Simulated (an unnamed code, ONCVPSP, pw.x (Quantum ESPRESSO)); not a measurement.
From atom to crystal: ONCV potential for phosphorus

```json
{
  "Element": "P (Z = 15)",
  "Generator": "ONCVPSP 4.0.1.1 (patched build)",
  "Type": "optimised norm-conserving Vanderbilt (ONCV)",
  "Functional": "PBEsol",
  "Relativity": "scalar-relativistic",
  "Frozen core": "[Ne]",
  "Valence charge": "5",
  "Reference configuration": "3s2 3p3",
  "Partial waves": "3s: rc 1.65 bohr, ncon 4, nbas 8, qcut 4.5 1/bohr, local; 3p: rc 1.65 bohr, ncon 4, nbas 8, qcut 4.3 1/bohr, 2 projectors, debl 3.3 Ha",
  "Local potential": "the s channel",
  "Core correction": "none"
}
```

Atomic tests: cutoffs needed: 9.6 Ha and 34 Ha (the cutoffs (Ha) at which the residual kinetic energy of the hardest occupied pseudo-wave falls to 1 and 0.1 mHa per electron); ghost test: no bound ghost flagged; no localised positive-energy state flagged; largest excitation error: +67 meV (all-electron minus pseudo) for 3s2 3p0, out of 4 test configurations.

Crystal test: fcc P in pw.x 7.5, no spin, 15³ k-points, Fermi–Dirac smearing 0.01 Ry, cutoffs 80/320 Ry. The reference is all-electron LAPW (unnamed code) with the same functional, mesh and smearing; V0 and B0 come from Birch–Murnaghan fits to the pressures at five volumes. Errors are pseudo minus all-electron; Δ is the rms difference of the E(V) curves that follow from these fits, minima aligned, over ±6 % about the mean V0. Mesh and smearing are coarse, so the numbers serve the comparison and aren't converged zero-temperature values; the lattice is a test structure that the element need not adopt.

```json
{"V (Å³/atom)": "13.391", "P all-electron (GPa)": "5.09", "P pseudo (GPa)": "22.71"}
{"V (Å³/atom)": "13.744", "P all-electron (GPa)": "2.06", "P pseudo (GPa)": "18.10"}
{"V (Å³/atom)": "14.096", "P all-electron (GPa)": "-0.60", "P pseudo (GPa)": "13.99"}
{"V (Å³/atom)": "14.448", "P all-electron (GPa)": "-2.97", "P pseudo (GPa)": "10.32"}
{"V (Å³/atom)": "14.801", "P all-electron (GPa)": "-5.09", "P pseudo (GPa)": "7.05"}
```

All-electron: a0 = 3.827 Å (V0 = 14.01 Å³/atom), B0 = 103.0 GPa.

Pseudopotential: mean pressure error (GPa): +14.74. The pressure does not cross zero within the volumes sampled, so no fit is given. This is a poor potential for the solid.

Task: At the middle volume, how do free energy and pressure move when the wave cutoff is lowered (ecutrho kept at four times it)?

Result:

```
cutoff (Ry)  shift of F (meV/atom)  shift of P (GPa)
         36                  +11.6             -0.28
         48                   +6.2             +0.01
         64                   +2.8             -0.12
```

The run at the middle volume (120 k-points, 5 iterations) took about 19 s on one core of a shared host (Neoverse-N1, 64 threads, 124 GiB, load 59).
